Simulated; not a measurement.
An input (plane waves, PAW) for ThCr2Si2-type LaNi2P2 that has something wrong with it:

```yaml
crystal:
  lattice:
    - [-2.0037114858, 2.0037114858, 4.8399222653]
    - [2.0037114858, -2.0037114858, 4.8399222653]
    - [2.0037114858, 2.0037114858, -4.8399222653]
  atoms:
    - { symbol: La, position: [0.0, 0.0, 0.0] }
    - { symbol: Ni, position: [0.75, 0.25, 0.5], spin: 0.8 }
    - { symbol: Ni, position: [0.25, 0.75, 0.5], spin: 0.8 }
    - { symbol: P, position: [0.3686022242, 0.3686022242, 0.0] }
    - { symbol: P, position: [0.6313977758, 0.6313977758, 0.0] }
basis:
  ecutwfc: 420
  ecutrho_ratio: 1
kpoints:
  mp_grid: { grid: [10, 10, 10] }
hamiltonian:
  xc: pbe
scf:
  occupations: { method: gaussian, width: 0.05 }
  max_iter: 75
output:
  forces: true
  stress: true
magnetization:
  spin_polarized: true
```

Launched as:
```sh
dft run input.yaml --threads 4 --pin off --max-ram 8192MiB --backend cpu --events-out ev --progress --plain --runs-dir out
```

Problem. What is wrong with it?

Solution. A density cutoff of only 1 times the waves' cutoff, where the density, a product of two waves, needs 4 times. Against the sound input: basis.ecutrho_ratio: 4 → 1 (the cap on iterations is only a precaution).

What the program printed:

```
Warning: basis.ecutrho_ratio = 1 (ecutrho = 420 eV) is below the records' recommended 1680 eV
```

```
SCF iter   1: F=—  HF=-19450.624680 eV  |F-HF|=—  |Δ(HF+E_count)|=         —  Δρ=8.85e-2 (↑8.02e-2 ↓8.85e-2)  dr2=2.29e1  dr2_m=6.94e-2  M=1.457 μB ∫|m|=2.013 μB
Mixer restart at iter 1: flushing history
SCF iter   2: F=—  HF=-19444.379944 eV  |F-HF|=—  |Δ(HF+E_count)|=    6.24e0  Δρ=7.43e-2 (↑2.49e-2 ↓7.43e-2)  dr2=1.56e0  dr2_m=1.49e0  M=0.249 μB ∫|m|=0.486 μB
SCF iter   3: F=—  HF=-19445.677006 eV  |F-HF|=—  |Δ(HF+E_count)|=    1.30e0  Δρ=5.07e-2 (↑3.18e-2 ↓5.07e-2)  dr2=4.90e-1  dr2_m=1.12e0  M=0.184 μB ∫|m|=0.400 μB
SCF iter   4: F=—  HF=-19446.808542 eV  |F-HF|=—  |Δ(HF+E_count)|=    1.13e0  Δρ=4.45e-2 (↑1.63e-2 ↓4.45e-2)  dr2=5.52e-1  dr2_m=5.94e-1  M=0.069 μB ∫|m|=0.227 μB
SCF iter   5: F=—  HF=-19448.418242 eV  |F-HF|=—  |Δ(HF+E_count)|=    1.61e0  Δρ=1.27e-2 (↑3.10e-3 ↓1.27e-2)  dr2=1.16e-1  dr2_m=3.31e-2  M=0.015 μB ∫|m|=0.066 μB
SCF iter   6: F=—  HF=-19448.596686 eV  |F-HF|=—  |Δ(HF+E_count)|=   1.78e-1  Δρ=4.88e-3 (↑1.62e-3 ↓4.88e-3)  dr2=1.96e-2  dr2_m=6.11e-3  M=0.009 μB ∫|m|=0.030 μB
SCF iter   7: F=—  HF=-19448.603731 eV  |F-HF|=—  |Δ(HF+E_count)|=   7.04e-3  Δρ=2.32e-3 (↑2.32e-3 ↓6.15e-4)  dr2=2.82e-3  dr2_m=9.28e-4  M=0.004 μB ∫|m|=0.013 μB
...
SCF iter  10: F=—  HF=-19448.603957 eV  |F-HF|=—  |Δ(HF+E_count)|=   6.19e-6  Δρ=3.30e-5 (↑1.04e-5 ↓3.30e-5)  dr2=7.17e-7  dr2_m=2.59e-7  M= 0.000 μB ∫|m|=0.000 μB
SCF iter  11: F=—  HF=-19448.603957 eV  |F-HF|=—  |Δ(HF+E_count)|=   1.02e-7  Δρ=8.98e-6 (↑8.98e-6 ↓2.37e-6)  dr2=6.47e-8  dr2_m=1.09e-8  M= 0.000 μB ∫|m|=0.000 μB
SCF iter  12: F=—  HF=-19448.603957 eV  |F-HF|=—  |Δ(HF+E_count)|=   9.74e-9  Δρ=6.98e-7 (↑6.98e-7 ↓4.41e-7)  dr2=5.94e-10  dr2_m=9.77e-11  M= 0.000 μB ∫|m|=0.000 μB
SCF iter  13: F=-19448.603957 eV  HF=-19448.603957 eV  |F-HF|=4.73e-11  |Δ(HF+E_count)|=  4.04e-10  Δρ=1.21e-7 (↑1.20e-7 ↓1.21e-7)  dr2=6.16e-11  dr2_m=9.68e-13  M=0.000 μB ∫|m|=0.000 μB
```

```
SCF 1 converged in 13 iterations: F = -19448.603957 eV  dr2 = 6.16e-11
SCF converged after 13 iterations
Magnetization: 0.0000 μB (28.5000 up, 28.5000 down)
Absolute magnetization: 0.0000 μB (∫|ρ↑−ρ↓|, with the PAW one-centre terms)
Per-site moments (μB) at R_I (Å): [(0.00000, 1.28124), (0.00000, 0.95259), (0.00000, 0.95259), (0.00000, 0.95259), (0.00000, 0.95259)]
Free energy (F): -19448.603957 eV
E sigma→0 (E₀):  -19448.602559 eV
Entropy (-TS):   -0.002796 eV (-0.559 meV/atom)
Fermi energy:    14.714527 eV
--- Forces (eV/Å), atoms counted from 1 ---
  atom   1  La     0.00000000     0.00000000     0.00000000
  atom   2  Ni     0.00000000     0.00000000     0.00000000
  atom   3  Ni     0.00000000     0.00000000     0.00000000
  atom   4  P      0.00000000     0.00000000     0.02152766
  atom   5  P      0.00000000     0.00000000    -0.02152766
--- Stress (GPa, compression-positive) ---
       20.902706       0.000000       0.000000
        0.000000      20.902706       0.000000
        0.000000       0.000000      20.478590
  P = ⅓ Tr σ = 20.7613 GPa (207.613 kbar)
settings of this run that can trade accuracy for cost: basis.ecutrho_ratio < 4. Do not mix this run's numbers with those of runs without the same settings; the input reference describes each key
```

The run converged all the same; its pressure of 21 GPa shows the fault against the sound run's. Its energy lies -535 meV/atom from the sound one. Cost: 25 s on 4 threads of Arm Neoverse V2, with other jobs on the host, peak memory 0.76 GiB. The run before the change (PBE, 420 eV, 10×10×10 mesh) gave:

```tsv
run	P (GPa)	gap on the mesh (eV)	cell moment (μB)	largest force component (eV/Å)
sound	0.0	metal	0.00	0.000
spoiled	20.8	metal	0.00	0.022
```

The two runs also differ in their start: the sound one had the moments 0.00, 0.05, 0.05, 0.00, 0.00 μB typed, and went on from the state of an earlier run.

The start was a prototype's sites filled with these elements; the Crystallography Open Database holds the compound in this structure.
